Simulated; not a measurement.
A crystal relaxed with r2SCAN in a plane-wave code has space group P4/mmm (No. 123) and a = 4.518 Å, c = 6.356 Å.

```csv
atom,site,x,y,z
Rb,1a,0.0000,0.0000,0.0000
Br,1b,0.0000,0.0000,0.5000
Xx,1d,0.5000,0.5000,0.5000
Br,1c,0.5000,0.5000,0.0000
```

r2SCAN gives an indirect gap of 1.75 eV, from R to Γ; the least direct gap is 2.40 eV at Γ. The HSE06 gap is indirect, 2.52 eV (R to Γ), below the direct gap of 3.10 eV at Γ. Meshes: r2SCAN 6×6×4, HSE06 4×4×4. r2SCAN's ε∞ is 3.6 along all three axes, to this precision.

Q: Which element is Xx?
A. Li
B. Au
C. Ag
D. Cu

A: C. Xx is Ag: RbAgBr2 as one 4-atom ordering (P4/mmm) on the rocksalt lattice. Around Rb lie 6 Br at 3.18–3.19 Å; around Br lie 2 Rb at 3.18 Å and 4 Ag at 3.19 Å; around Ag lie 6 Br at 3.18–3.19 Å; around Br lie 2 Ag at 3.18 Å and 4 Rb at 3.19 Å.

No spin polarisation. The prototype was imposed, so other structures may be more stable.

Spin-orbit coupling is left out.

The meshes of the hybrids are coarse, so their gaps aren't converged to the digits shown.

Run times: 7 timed runs behind this (inputs of 4 atoms) needed 5.2 s to 1.7 min of wall time each (median 20 s), on 2 threads (processor not recorded). Among them: r2SCAN single point, 7.2 s; r2SCAN relaxation, 20 s; HSE06 single point, 84 s. Each time covers all that its run computed. The program was a development build.
